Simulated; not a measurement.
## LiBr: stable or not

It comes from a database structure that was distorted and then relaxed.

These are results of DFT PBE, scalar-relativistic, plane waves, PAW, not measurements. Cutoff 420 eV, Γ-centred 8×8×8 mesh (2-atom cell), Gaussian smearing of 0.02 eV, no spin polarisation.

```cif
data_structure
_symmetry_space_group_name_H-M 'P 1'
_symmetry_Int_Tables_number 1
_cell_length_a 3.8965
_cell_length_b 3.8965
_cell_length_c 3.8965
_cell_angle_alpha 60.000
_cell_angle_beta 60.000
_cell_angle_gamma 60.000
_cell_volume 41.83
loop_
_atom_site_label
_atom_site_type_symbol
_atom_site_fract_x
_atom_site_fract_y
_atom_site_fract_z
_atom_site_occupancy
Li1 Li 0.50000 0.50000 0.50000 1
Br1 Br 0.00000 0.00000 0.00000 1
```

The zero of energy is the elements' standard structures at the same level; no fitted shifts are applied. The references include crystalline Br.

**Question.** These tests were run: energy against the elements; phonons at Γ; elastic tensor. What do they show?

**Answer.**

```json
{"test": "energy against the elements", "result": "−1.546 eV/atom"}
{"test": "phonons at Γ", "result": "lowest optical mode 140 cm⁻¹"}
{"test": "elastic tensor", "result": "least eigenvalue 12 GPa"}
```

It fails none of these tests. Competing phases weren't compared here. Phonons away from Γ weren't computed.

The reference form of Br is held partly by dispersion forces, which this level lacks. The run for the phonons used an 8×8×8 k mesh. The run for the elastic tensor used an 8×8×8 k mesh.

Wall times, where recorded: PBE single point (2 atoms), 4.5 s; PBE cell relaxation (2 runs, 2 atoms), 29 to 33 s each; PBE phonon run, 2.6 min; PBE elastic-constant run (2 atoms), 5.2 min. They ran on one thread of Arm Neoverse N1. Launch command: `dft run input.yaml --threads 1 --pin off --max-ram 2560MiB --backend cpu --events-out ev --progress --plain --runs-dir out`. This isn't a like-for-like benchmark. The hosts were shared, and the program was a development build.
